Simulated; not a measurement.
# Relaxing beryllium (A15)

These are results of DFT, RPBE, plane waves (420 eV) with PAW, scalar-relativistic, not measurements. The PAW files were generated under PBE, with cores re-solved for the functional.

k-point mesh 6×6×6, Fermi-Dirac smearing 0.1 eV, no spin polarisation. Cell and atoms relax.

Starting structure:

```yaml
crystal:
  lattice:
    - [4.01869, 0.00000, 0.00000]
    - [0.00000, 4.01869, 0.00000]
    - [0.00000, 0.00000, 4.01869]
  atoms:
    - { symbol: Be, position: [0.00000, 0.00000, 0.00000] }
    - { symbol: Be, position: [0.50000, 0.50000, 0.50000] }
    - { symbol: Be, position: [0.25000, 0.00000, 0.50000] }
    - { symbol: Be, position: [0.75000, 0.00000, 0.50000] }
    - { symbol: Be, position: [0.50000, 0.25000, 0.00000] }
    - { symbol: Be, position: [0.50000, 0.75000, 0.00000] }
    - { symbol: Be, position: [0.00000, 0.50000, 0.25000] }
    - { symbol: Be, position: [0.00000, 0.50000, 0.75000] }
```

The pressure at the start is 2.5 GPa. By how much does the volume change?

From 8.11 to 8.29 Å³ per atom, 2.2 %. The final cell has a = 4.048 Å.

How much energy does the relaxation gain?

1.4 meV per atom.

Path of the relaxation (the plane waves are chosen anew near the end, which can shift the energy a little):

```
step  E − E(final) (meV/atom)  V (Å³/atom)  P (GPa)  max force (eV/Å)
   0                     1.42        8.113     2.54             0.000
   1                     0.29        8.217     1.05             0.000
   2                     0.07        8.291     0.02             0.000
   3                     0.00        8.291     0.03             0.000
```

Run time: the RPBE relaxation behind this (8 atoms in its input) took 1.6 s on 4 threads of Arm Neoverse V1, with a peak memory of 0.34 GiB. Command: `dft run input.yaml --threads 4 --pin off --max-ram 8192MiB --backend cpu --events-out ev --progress --plain --runs-dir out`. The host was shared with other jobs. The program was a development build.
